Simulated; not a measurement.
**YSi$_{2}$Ir$_{2}$, a known structure type with other elements, at an estimated volume**

```yaml
crystal:
  lattice:
    - [0.00000, 4.08016, 0.00000]
    - [4.08016, 0.00000, 0.00000]
    - [2.04008, 2.04008, -5.02049]
  atoms:
    - { symbol: Y, position: [0.00000, 0.00000, 0.00000] }
    - { symbol: Si, position: [0.37500, 0.37500, 0.25000] }
    - { symbol: Si, position: [0.62500, 0.62500, 0.75000] }
    - { symbol: Ir, position: [0.75000, 0.25000, 0.50000] }
    - { symbol: Ir, position: [0.25000, 0.75000, 0.50000] }
```

Method: PBE, no spin polarisation; PAW, plane waves to 420 eV, 9×9×9 Γ-centred mesh, fermi-dirac occupations (width 0.1 eV), atoms fixed.

- Electronic structure: It is a metal, with about 1.6 states/eV a cell as the mean within 0.25 eV of the Fermi level, mostly Ir d (33 %), Y d (32 %) and Si p (21 %).
- Forces: The largest is on Si2 (and as large on other atoms): 0.73 eV/Å, components (0.00, 0.00, 0.73). It makes 122° with the line to a nearest neighbour, Ir4 at 2.40 Å.
- Stress: The pressure is 0.3 GPa (compression positive), so with the atoms held at these fractions the cell is close to zero pressure.
- Charges: Bader charges in e: Y +1.71, Si +0.66, Ir -1.52. In the mean Y gives up most and Ir takes most.
- Formation energy: -1.08 eV an atom against the elements' usual phases (free molecules for gases, crystals otherwise, with no correction for O₂ or N₂), so it is bound against them; other compounds may still compete. Relaxing would lower it.

Origin: a known structure type with other elements, at an estimated volume, so it need not be a known compound.

The run behind this (5 atoms in its input) took 76 s (wall time) on one thread (processor not recorded). The program was a development build.
